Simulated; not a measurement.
# Strain and the gap of TiS2 (CdI2 type)

TiS2, CdI2 type, relaxed with r2SCAN+rVV10 in a PAW code. It is trigonal, P-3m1 (No. 164); conventional cell a = 3.411 Å, c = 5.739 Å, 19.27 Å³ an atom. Ti is surrounded by 6 S at 2.42 Å; S is surrounded by 3 Ti at 2.42 Å.

The axes x, y and z are those of this cell:
```yaml
crystal:
  lattice:
    - [3.41060, 0.00000, 0.00000]
    - [-1.70530, 2.95367, 0.00000]
    - [0.00000, 0.00000, 5.73872]
  atoms:
    - { symbol: Ti, position: [0.00000, 0.00000, 0.00000] }
    - { symbol: S, position: [0.33333, 0.66667, 0.24491] }
    - { symbol: S, position: [0.66667, 0.33333, 0.75509] }
```

Unstrained: With HSE06 the valence top lies at Γ and the conduction bottom at L, 0.614 eV higher; the smallest vertical gap, at Γ, is 1.158 eV. Meshes: HSE06 6×6×4. Strains are changes of length per length. After each strain the atoms were relaxed again with r2SCAN+rVV10 within the symmetry that the strain leaves, so tilts or polar shifts that break it weren't tested; points keep the names that they have in the unstrained zone. (Simulation; spin polarisation is off.)

Changes of the least gap in eV (an overlap counts as a negative gap):

| strain | volume change (%) | space group | HSE06 |
| --- | --- | --- | --- |
| biaxial +3.62 % in x and y, z held | +7.4 | P-3m1 | +0.296 |
| uniaxial +2.66 % along x | +2.7 | C2/m | +0.073 |

Biaxial +3.62 % in x and y, z held. HSE06: the gap goes from 0.614 to 0.910 eV (+0.296 eV); the edges go from Γ → L to (-0.089, 0.042, 0) → L; with HSE06 the top three valence levels at Γ, grouped 2+1 from the top over 188 meV, become 1+2 over 174 meV.

Uniaxial +2.66 % along x, other directions held. HSE06: the gap goes from 0.614 to 0.687 eV (+0.073 eV); with HSE06 the top three valence levels at Γ, grouped 2+1 from the top over 188 meV, become 1+1+1 over 182 meV.

Where an edge lies off the special points, it is a point of the mesh or the k point where a search put PBE's edge or least direct gap, reused for the other functionals, whose own edges may lie a little apart.

Coordinates of k points refer to the reciprocal vectors of the primitive cell of the runs.

The meshes of the hybrids are coarse, so their gaps aren't converged to the digits shown.

The splittings at Γ are without spin-orbit coupling, which regroups them where it is of like size or larger.

Timing: 3 timed runs behind this (HSE06 single point; inputs of 3 atoms) took 1.7 to 5.1 min of wall time each, on 2 to 4 threads (processor not recorded). The program was a development build.
